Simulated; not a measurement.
YbAg$_{2}$F$_{2}$ (P4mm) at 2 levels of theory

One geometry, relaxed with PBE; plane waves with PAW potentials, scalar-relativistic. Collinear spin, ending at 0.4 μB a primitive cell. Gaps are the least over mesh and band path; pressure is positive in compression.

```cif
data_structure
_symmetry_space_group_name_H-M 'P4mm'
_symmetry_Int_Tables_number 99
_cell_length_a 3.9996
_cell_length_b 3.9996
_cell_length_c 6.2798
_cell_angle_alpha 90.000
_cell_angle_beta 90.000
_cell_angle_gamma 90.000
_cell_volume 100.46
loop_
_atom_site_label
_atom_site_type_symbol
_atom_site_symmetry_multiplicity
_atom_site_Wyckoff_symbol
_atom_site_fract_x
_atom_site_fract_y
_atom_site_fract_z
_atom_site_occupancy
Yb1 Yb 1 b 0.50000 0.50000 0.56963 1
Ag1 Ag 2 c 0.50000 0.00000 0.15131 1
F1 F 2 c 0.50000 0.00000 0.70418 1
```

```csv
level,cutoff (eV),k mesh,gap (eV),pressure (GPa),largest moment (μB)
PBE,420,8×8×6,0,0.0,0.40
```

Q: What comes out on the same cell with r2SCAN?

A:
```csv
level,cutoff (eV),k mesh,gap (eV),pressure (GPa),largest moment (μB)
r2SCAN,500,8×8×6,0,-2.9,0.52
```

The state reached may not be the lowest one. Spin-orbit coupling matters for the bands of heavy elements and is left out.

It was reached by relaxing an invented guess, and it needn't be the stable form of this composition. The 4f shell has no Hubbard U here.

Timing: 4 of the runs behind this (inputs of 5 atoms) took 85 s to 4.5 min of wall time each, on one thread of Intel Xeon 6975P-C (Granite Rapids). For example: PBE cell relaxation (2 runs), 85 s to 4.5 min each; r2SCAN single point, 3.9 min. The times give a sense of scale, and aren't a controlled comparison. The hosts were shared, so the times are rough. The program was a development build.
